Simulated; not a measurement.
# Two states of CrClO

```
Cr O Cl
1.0
     3.71822   -0.08321    0.00949
    -0.06962    2.95659    0.03723
     0.02054    0.09631    7.90523
Cr O Cl
2 2 2
Direct
  0.28315 0.27142 0.10392
  0.76745 0.71696 0.90482
  0.22185 0.82235 0.98180
  0.73670 0.25409 0.05873
  0.25615 0.75535 0.33744
  0.76777 0.30494 0.68090
```

Level: PBE, with U_eff = 6.89 eV on Cr d (all-electron-ortho-atomic projectors); 420 eV; 5×6×3 (shifted by 0.5, 0, 0 steps) mesh; fermi-dirac occupations (width 0.1 eV); the program, fixed geometry.

State A: Cr1 up, Cr2 up (collinear spin). State B: Cr1 up, Cr2 down (collinear spin).

Q: Compare the two self-consistent states.

A: State A is lower by 2.2 meV an atom at zero smearing.

```csv
state,free energy (meV/atom),largest moment in a small sphere (μB),net moment (μB/cell),gap on mesh (eV),pressure (GPa),largest force (eV/Å)
A,0.0,2.38,6.00,1.84,37.3,11.02
B,2.2,2.28,0.00,1.91,36.7,10.96
```

Origin: a cell with some sites substituted, so it need not be a known compound. Caveats: an odd or shifted mesh can miss the band edges, so this level's true gap may be smaller; atoms or cell far from equilibrium.

Time and hardware: of two timed runs behind this (inputs of 6 atoms), the shorter took 65 s of wall time and the longer 71 s, on one thread (processor not recorded). The program was a development build.
